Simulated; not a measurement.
Polymorphs of VMoSe4

Level of theory: DFT PBE, scalar-relativistic, plane waves, PAW. Settings: cutoff 420 eV, Γ-centred meshes spaced at most about 0.3 Å⁻¹, and about 0.25 Å⁻¹ or finer for metals (2π included), Gaussian smearing. Spin is collinear in cells that carry moments; the others ran without spin or lost their moments.

The zero of energy is the elements' standard structures at the same level; no fitted shifts are applied.

All energies are static (0 K, no zero-point motion). Only the structures computed here compete, so a lower one can exist. For metals, differences of a few meV/atom aren't resolved. Weakly bound directions are ill-defined at this level, which has no dispersion term (P-6m2 at 23.4 Å³/atom, P-6m2 at 25.4 Å³/atom, P-3m1), and this can change margins and order among such cells. Kohn–Sham gaps at this level usually fall short of measured ones. In P-3m1 an odd number of electrons in the primitive cell allows no gap without spin; a larger cell or a magnetic state could open one. No Hubbard U is applied to the 3d shell of V. The reference form of Se is held partly by dispersion forces, which this level lacks. Another magnetic order may lie lower.

Invented guesses were relaxed alike, and ends that match in structure, energy and magnetic state were merged. ΔE counts from the first row. Coordination counts Se atoms around Mo and V (those within 1.25 times the shortest such distance or 1.15 times the sum of covalent radii). The ends were matched against large subsets of the Crystallography Open Database and the Materials Project, so a missing match doesn't prove that a structure is unreported.

| # | reached from | type and space group | atoms | Å³/atom | coordination | ΔE (meV/atom) | gap on mesh (eV) | moments | in databases |
| --- | --- | --- | --- | --- | --- | --- | --- | --- | --- |
| 1 | V and Mo ordered on 2H molybdenite sites | P-6m2 (No. 187) | 6 | 23.4 | V 6, Mo 6 | 0 | 0.00 | parallel, 0.9 μB | no match |
| 2 | V/Mo ordered on a cell of MoSe2 | P-6m2 (No. 187) | 6 | 25.4 | V 6, Mo 6 | 1 | 0.15 | parallel, 0.9 μB | no match |
| 3 | V and Mo ordered on cadmium iodide sites | P-3m1 (No. 164) | 6 | 22.5 | V 6, Mo 6 | 128 | 0.00 | none | no match |

The first two are tied within the noise. The first: Space group P-6m2 (No. 187), hexagonal, a = 3.330 Å, c = 14.600 Å. Around V lie 6 Se at 2.50 Å; Mo is surrounded by 6 Se at 2.54 Å; Se on its first site is surrounded by 3 Mo at 2.54 Å; Se on its second site has 3 V at 2.50 Å. Its energy over the elements is −0.70 eV/atom. Whether it is stable depends on the other phases of the system, which aren't compared here. An observed structure of this formula, if there is one, may be missing.

```cif
data_structure
_symmetry_space_group_name_H-M 'P-6m2'
_symmetry_Int_Tables_number 187
_cell_length_a 3.3296
_cell_length_b 3.3296
_cell_length_c 14.6003
_cell_angle_alpha 90.000
_cell_angle_beta 90.000
_cell_angle_gamma 120.000
_cell_volume 140.18
loop_
_atom_site_label
_atom_site_type_symbol
_atom_site_symmetry_multiplicity
_atom_site_Wyckoff_symbol
_atom_site_fract_x
_atom_site_fract_y
_atom_site_fract_z
_atom_site_occupancy
V1 V 1 a 0.00000 0.00000 0.00000 1
Mo1 Mo 1 d 0.33333 0.66667 0.50000 1
Se1 Se 2 g 0.00000 0.00000 0.61410 1
Se2 Se 2 h 0.33333 0.66667 0.10962 1
```

The second: Space group P-6m2 (No. 187), hexagonal, a = 3.329 Å, c = 15.908 Å. V is surrounded by 6 Se at 2.50 Å; Mo is surrounded by 6 Se at 2.54 Å; around Se on its first site lie 3 Mo at 2.54 Å; around Se on its second site lie 3 V at 2.50 Å. Counting Se atoms around Mo and V, the first and the second both have V 6, Mo 6. Cells relaxed within their symmetry can be saddle points.
